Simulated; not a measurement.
**Thermal properties of ErAg from its phonons**

Theory: DFT PBE, scalar-relativistic, plane waves, PAW, and for the lanthanide a 4f-in-core norm-conserving potential. Plane waves to 770 eV; Γ-centred k mesh 12×12×12; Gaussian smearing of 0.10 eV. No spin polarisation. Phonons by linear response, acoustic sum rule imposed.

Relaxed structure:
Space group Pm-3m (No. 221). a = 3.593 Å, b = 3.593 Å, c = 3.593 Å, α = 90.00°, β = 90.00°, γ = 90.00°
```json
{"atom": "Er", "site": "1b", "symmetry": "m-3m", "x": "0.5000", "y": "0.5000", "z": "0.5000"}
{"atom": "Ag", "site": "1a", "symmetry": "m-3m", "x": "0.0000", "y": "0.0000", "z": "0.0000"}
```

The cell has the caesium chloride type, in a space group that the part of the Crystallography Open Database at hand lists for this formula; it was reached from a generator's guess. In a metal, frequencies and elastic constants depend on the k mesh and the smearing, soft modes and shear constants most. Some empty bands missed the eigensolver's threshold.

Force constants from linear response on a 4×4×4 q mesh, interpolated to a fine mesh.

Q: Give the zero-point energy per atom.

A: 15.1 meV.

Q: How large are the vibrational entropy and heat capacity at 300 K?

A: S = 6.00 k_B and C_V = 2.96 k_B per atom, 99 % of the Dulong–Petit value.

Q: Tabulate them against temperature.

A:
```
T (K)  F_vib (meV/atom)  S (k_B/atom)  C_V (k_B/atom)
  100               4.3          2.86            2.66
  200             -29.6          4.81            2.91
  300             -76.5          6.00            2.96
  400            -132.0          6.85            2.98
  500            -194.1          7.52            2.98
  600            -261.3          8.06            2.99
  700            -332.8          8.52            2.99
  800            -408.0          8.92            2.99
  900            -486.5          9.28            3.00
 1000            -567.8          9.59            3.00
```

The lanthanide is trivalent by construction, without f bands, f moments or other valences.

Cost: the PBE phonon run behind this took 17 min of wall time on 3 threads of Arm Neoverse V2, with a peak memory of 3.9 GiB. Command: `dft run input.yaml --threads 3 --pin off --max-ram 8448MiB --backend cpu --events-out ev --progress --plain --runs-dir out`. The host was shared, and the program was a development build.
